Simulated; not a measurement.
The calculation used DFT PBE, scalar-relativistic, plane waves, PAW. Settings: cutoff 420 eV, Γ-centred meshes spaced at most about 0.3 Å⁻¹, and about 0.25 Å⁻¹ or finer for metals (2π included), Gaussian smearing. No spin polarisation.

Temperature and zero-point effects are left out.

Question: Order these relaxed structures of GeSb₃Te by energy, lowest first, with the energy over the lowest of them.
A.

```
CELL_PARAMETERS angstrom
5.36209 0.00000 0.00000
0.00000 5.36209 0.00000
0.00000 0.00000 5.36209
ATOMIC_POSITIONS crystal
Ge 0.50000 0.50000 0.50000
Sb 0.50000 0.50000 0.00000
Sb 0.50000 0.00000 0.50000
Sb 0.00000 0.50000 0.50000
Te 0.00000 0.00000 0.00000
```

B.

```
CELL_PARAMETERS angstrom
5.69402 0.00000 0.00000
0.00000 5.69402 0.00000
0.00000 0.00000 5.69402
ATOMIC_POSITIONS crystal
Ge 0.50000 0.50000 0.50000
Sb 0.50000 0.00000 0.00000
Sb 0.00000 0.50000 0.00000
Sb 0.00000 0.00000 0.50000
Te 0.00000 0.00000 0.00000
```

C.

```
CELL_PARAMETERS angstrom
3.25399 1.87869 4.39904
-3.25399 1.87869 4.39904
0.00000 -3.75739 4.39904
ATOMIC_POSITIONS crystal
Ge 0.50000 0.50000 0.50000
Sb 0.50000 0.50000 0.00000
Sb 0.00000 0.50000 0.50000
Sb 0.50000 0.00000 0.50000
Te 0.00000 0.00000 0.00000
```

Answer: C (0 meV/atom), A (297 meV/atom), B (694 meV/atom). Forms: C R-3m; A antiperovskite type, Pm-3m; B antiperovskite type, Pm-3m. Counting all near atoms (for each partner element, those within 1.25 times its shortest distance or 1.15 times the sum of covalent radii, where it is the nearest in units of that sum or under 1.3; the shortest distance is added where it is long for a bond): C has Ge 6, Sb 8, Te 6; A has Ge 6, Sb 2, Te 12 from 3.8 Å; B has Ge 12 from 4.0 Å, Sb 2, Te 6. All come from invented guesses. The lowest form computed isn't among them: it has space group P4mm (No. 99), 29.6 Å³/atom and lies 121 meV/atom below the best shown. Even the lowest of the cells shown lies +0.32 eV/atom against the elements.

These runs have no spin–orbit coupling, which can matter for Sb and Te. Cells relaxed within their symmetry can be saddle points. Some structure types and database cells were kept out of the candidates from the start, so a known form may be missing.
